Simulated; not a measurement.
## A series in volume per atom on LaTe

Plane-wave density functional theory, PAW datasets, Gaussian smearing 0.05 eV: one cell with all forces under 0.002 eV/angstrom; stress (xx yy zz yz xz xy) and pressure positive in compression; spin moments; energy counted from the lowest of this functional's runs near zero pressure. The results are calculated, by an electronic-structure code.

Cell of the first row (space group Fm-3m, No. 225):
```
cell vectors (Å)
   0.0000     3.1427     3.1427
   3.1427     0.0000     3.1427
   3.1427     3.1427     0.0000
atoms (fractions of the cell vectors)
La  0.50000  0.50000  0.50000
Te  0.00000  0.00000  0.00000
```

Settings of every row: functional revPBE; exact exchange fraction 0; fraction rule fixed; exchange screening 0 Å⁻¹; dispersion D3(BJ); spin treatment none; moment partition spheres; spin axis none; wave cutoff 420 eV; k mesh 6x6x6; SCF start atoms; lower state search light; symmetry use detected.

Atom first moment, atom hubbard u: 0 on all atoms.

Limits: no spin-orbit coupling, which matters for these elements.

| row | volume per atom (Å³) | dispersion energy (meV per atom) | pressure (GPa) | energy above zero pressure cell (meV per atom) |
| --- | --- | --- | --- | --- |
| 1 | 31.039 | -861.8 | 2.78 | 10.81 |
| 2 | 31.686 | -842.9 | 1.31 | 2.6 |
| 3 | 32.332 | ? | ? | ? |
| 4 | 32.8 | -812 | -0.86 | 1.27 |
| 5 | 32.979 | -807.3 | -1.17 | 2.41 |
| 6 | 33.107 | -803.9 | -1.39 | 3.43 |
| 7 | 33.626 | -790.5 | -2.22 | 9.3 |

Question: what dispersion energy should row 3 give?

Worked fit of dispersion energy. Take u = (V_r/V)^(2/3) − 1 with V_r = 32.889 Å³ an atom, which is twice the finite (Eulerian) strain; such expansions in the strain, on which the Birch-Murnaghan equation of state is built, carry the rest volume and the bulk modulus. The shown rows have u = 0.03935, 0.02515, 0.00181, -0.00182, -0.00439, -0.01467. Least squares give dispersion energy = −809.66 − 1311.9 × u − 340 × u² meV per atom; a straight line predicts inner rows, each left out in turn, worse (root mean square 0.089 against 0.043 meV per atom). All shown rows lie on it to the printed digit. The withheld row has u = 0.01145, so the fit gives −809.66 − 1311.9 × (0.01145) − 340 × (0.01145)² = -824.7 meV per atom.

The calculation gave -824.7 meV per atom. The fit meets it to the printed digit.

The other values of row 3: pressure 0 GPa; energy above zero pressure cell 0 meV per atom.

Time and hardware: 7 timed runs behind this (inputs of 2 atoms) took 1.1 to 1.2 s of wall time each (median 1.1 s), on 4 threads of Arm Neoverse N1. Launch command: `dft run input.yaml --threads 4 --pin off --max-ram 6144MiB --backend cpu --events-out ev --progress --plain --runs-dir out`. The hosts were shared, and the program was a development build.
